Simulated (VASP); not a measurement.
Crystal: Re (an interface model).

```xyz
12
Lattice="2.7758 0.0000 0.0000 -1.3879 2.4039 0.0000 0.0000 0.0000 26.8868" Properties=species:S:1:pos:R:3 pbc="T T T"
Re    0.0000    0.0000   26.8838
Re    0.0000    1.6026    2.2524
Re    0.0000    0.0000    4.4693
Re    0.0000    1.6026    6.7247
Re    1.3879    0.8013    8.9593
Re    0.0000    0.0000   11.2146
Re    1.3879    0.8013   13.4316
Re    0.0000    0.0000   15.6869
Re    0.0000    1.6026   17.9216
Re    1.3879    0.8013   20.1769
Re    0.0000    1.6026   22.3939
Re    1.3879    0.8013   24.6492
```

The cell was built by a generator and needn't be a form met in nature.

Base run:

```yaml
Program: VASP 6.6.1
Functional: PBE
Potentials_or_basis: VASP PAW PBE potentials, release 64 (Re)
Cutoff: 520 eV
k_mesh: 19 × 19 × 3
Occupations: methfessel-paxton, width 0.1 eV
Spin: no spin polarisation
```

Its results: band gap on the k mesh none (metal or under the smearing width); pressure -0.2 GPa; largest force 0.008 eV/Å.

Question: The run is repeated on the same cell with these changes: occupations from methfessel-paxton, width 0.1 eV to gaussian, width 0.6 eV. What comes out?

Answer: Band gap on the k mesh none (metal or under the smearing width); pressure 0.9 GPa; largest force 0.037 eV/Å.

Not every run made on this cell is shown here.

Of two timed runs behind this (PBE single point; inputs of 12 atoms), the shorter took 4.8 min of wall time and the longer 7.7 min, on 8 MPI ranks of Intel Xeon 6975P-C (Granite Rapids). Launch command: `mpirun -np 8 vasp_std > vasp.out`. The hosts were shared with other jobs.
